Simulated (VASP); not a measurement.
# LiH: G0W0 on PBE, by k mesh and long-wave term of the screening

LiH, Fm-3m (no. 225), 2 atoms in the cell. PBE, GW; PAW potentials Li_GW, H_GW (PBE set).

| k mesh | Long-wave term of the screening | Quasiparticle gap on the mesh (eV) | Gap of the starting point on the mesh (eV) | Quasiparticle gap at the zone centre (eV) | Starting gap at the zone centre (eV) | Correction of the gap between the band edges on the mesh (eV) | Time (s) |
|---|---|---|---|---|---|---|---|
| 3 × 3 × 3 | perturbation theory (k.p) | 8.25 | 6.00 | 23.17 | 20.79 | 2.25 | 3.7 |
| 3 × 3 × 3 | finite differences along k (LPEAD) | 8.15 | 6.00 | 23.06 | 20.79 | 2.15 | 3.8 |
| 4 × 4 × 4 | perturbation theory (k.p) | 4.77 | 2.99 | 22.94 | 20.81 | 1.78 | 4.6 |
| 4 × 4 × 4 | finite differences along k (LPEAD) | 5.03 | 2.99 | 23.18 | 20.81 | 2.04 | 5.5 |
| 6 × 6 × 6 | perturbation theory (k.p) | ? | ? | ? | ? | ? | 10 |
| 6 × 6 × 6 | finite differences along k (LPEAD) | 4.96 | 3.00 | 23.07 | 20.80 | 1.96 | 10 |

What would be expected in the open row?

Answer: Quasiparticle gap on the mesh (eV): 4.91, Gap of the starting point on the mesh (eV): 3.00, Quasiparticle gap at the zone centre (eV): 23.02, Starting gap at the zone centre (eV): 20.80, Correction of the gap between the band edges on the mesh (eV): 1.92.

Limits: rows 1, 2: the gaps are those between levels on the mesh, so a band edge that lies off it isn't seen; an odd mesh misses the points of the zone boundary, where band edges often lie; rows 3, 4, 5, 6: the gaps are those between levels on the mesh, so a band edge that lies off it isn't seen.

## Input of the first row

INCAR.step1:
```
SYSTEM = LiH
PREC = Accurate ; ENCUT = 350
ISMEAR = 0 ; SIGMA = 0.05
LASPH = .True. ; LREAL = .False.
GGA = PE ; ALGO = Normal
EDIFF = 1E-8 ; NELM = 150
LWAVE = .True. ; LCHARG = .False.
KPAR = 4
```

INCAR.step2, as INCAR.step1 but for:
```
- ALGO = Normal
- NELM = 150
+ ALGO = Exact
+ NELM = 1
+ ISTART = 1
+ NBANDS = 44
+ LOPTICS = .True.
```

INCAR.step3:
```
SYSTEM = LiH
PREC = Accurate ; ENCUT = 350
ISMEAR = 0 ; SIGMA = 0.05
LASPH = .True. ; LREAL = .False.
GGA = PE ; ALGO = EVGW0
NBANDS = 44 ; NBANDSGW = 5
ENCUTGW = 130 ; NOMEGA = 50
PRECFOCK = Fast ; ISTART = 1
LWAVE = .False. ; LCHARG = .False.
NELMGW = 1 ; OMEGAMAX = 20
KPAR = 4
```

KPOINTS:
```
k-points
0
Gamma
  3 3 3
```

POSCAR:
```
LiH
1.0
    0.0000000000      2.0367500000      2.0367500000
    2.0367500000      0.0000000000      2.0367500000
    2.0367500000      2.0367500000      0.0000000000
Li H
1 1
Direct
    0.0000000000      0.0000000000      0.0000000000
    0.5000000000      0.5000000000      0.5000000000
```

Commands (each step's output is kept before the next begins):
```
cat potpaw_PBE.64/Li_GW/POTCAR potpaw_PBE.64/H_GW/POTCAR > POTCAR
cp INCAR.step1 INCAR
mpirun -np 4 vasp_std > vasp.out
cp INCAR.step2 INCAR
mpirun -np 4 vasp_std > vasp.out
cp INCAR.step3 INCAR
mpirun -np 4 vasp_std > vasp.out
```

Changes of the last row against the first:
```
(step 2)
+ LPEAD = True
(KPOINTS)
-  3 3 3
+  6 6 6
```

VASP 6.6.1 took 3.7 s on 4 cores (Intel Xeon Platinum 8488C (Sapphire Rapids)), a shared host.
